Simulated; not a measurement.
This Te₂Pb structure is the end of a relaxation. The cell was found from a structure generator's guess, not taken from experiment.

All numbers below come from DFT PBE, scalar-relativistic, plane waves, PAW. Cutoff 420 eV, Γ-centred mesh, Gaussian smearing, no spin polarisation.

```
Te Pb
1.0
     4.82384    0.00000    0.00000
     0.00000    4.82384    0.00000
     0.00000    0.00000    4.67376
Te Pb
2 1
Direct
  0.00000 0.50000 0.00000
  0.50000 0.00000 0.00000
  0.00000 0.00000 0.50000
```

Formation energies are uncorrected and refer to the elements' standard structures at the same level.

(1) What space group does it have?

(2) How far does it lie from the elements in energy?

(3) Is it a metal?

Answers

(1) P4/mmm (No. 123). Conventional cell: a = 4.824 Å, c = 4.674 Å. Te is surrounded by 4 Pb at 3.36 Å and 4 Te at 3.41 Å; Pb has 8 Te at 3.36 Å.

(2) −0.07 eV/atom. Whether it is stable depends on the other phases of the system, which aren't compared here.

(3) Yes, bands cross the Fermi level on the 10×10×10 mesh.

The last run used a 10×10×10 mesh for its 3-atom cell and Gaussian smearing of 0.10 eV. Spin–orbit coupling, which can matter for Pb and Te, is left out. The reference form of Te is held partly by dispersion forces, which this level lacks. Symmetry constrained the relaxation, so the result can be a saddle point.

Wall time of the runs with 3 atoms in the input, where recorded: PBE single point, 4.3 s; PBE cell relaxation (2 runs), 50 s to 2.5 min each. They ran on one thread of Arm Neoverse N1. Launch command: `dft run input.yaml --threads 1 --pin off --max-ram 2560MiB --backend cpu --events-out ev --progress --plain --runs-dir out`. Each time covers all that its run computed. The hosts were shared, so the times are rough. The program was a development build.
